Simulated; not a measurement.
**KP, a known structure type with other elements, at an estimated volume**

```
K P
1.0
     0.05124    2.80867    2.88786
     2.84405    0.04464    2.89447
     2.80044    2.77166    0.08825
K P
1 1
Cartesian
  2.9103 2.9598 0.4256
  2.8854 2.8229 3.0419
```

Method: PBE, no spin polarisation; PAW, plane waves to 420 eV, 6×6×6 (shifted by 0.5, 0, 0 steps) mesh, fermi-dirac occupations (width 0.1 eV), atoms fixed.

Question: What is the formation energy?

Answer: 1.46 eV an atom against the elements' usual phases (free molecules for gases, crystals otherwise, with no correction for O₂ or N₂), so at this geometry it isn't bound against them. Relaxing would lower it.

Question: Describe some of the short contacts.

Answer: K–P at 2.60 Å: least valence density 0.27 e/Å³ and ELF 0.18 there. Both are smooth PAW fields, read partly inside the augmentation spheres.

Question: Is the cell too large or too small?

Answer: The pressure is 21.5 GPa (compression positive), so with the atoms held at these fractions the cell would first expand; the forces are large, so a full relaxation may end otherwise. The principal stresses 19.2, 21.3, 24.1 GPa differ, so its shape would change too.

Question: Where is the largest force?

Answer: The largest is on K1 (and as large on other atoms): 1.76 eV/Å, components (-0.47, -1.18, -1.21). It makes 128° with the line to a nearest neighbour, P2 at 2.60 Å.

Question: What happens at the Fermi level?

Answer: It is a metal, with about 4.4 states/eV a cell as the mean within 0.25 eV of the Fermi level, mostly P p (93 %).

Question: Give the Bader charges.

Answer: Bader charges in e: K +0.60, P -0.60. In the mean K gives up most and P takes most.

Origin: a known structure type with other elements, at an estimated volume, so it need not be a known compound. Caveats: many states at the Fermi level without spin polarisation, so a magnetic state may lie lower; the k mesh is coarse if the cell is a metal; atoms or cell far from equilibrium.

The run behind this (2 atoms in its input) took 26 s of wall time on one thread (processor not recorded). The program was a development build.
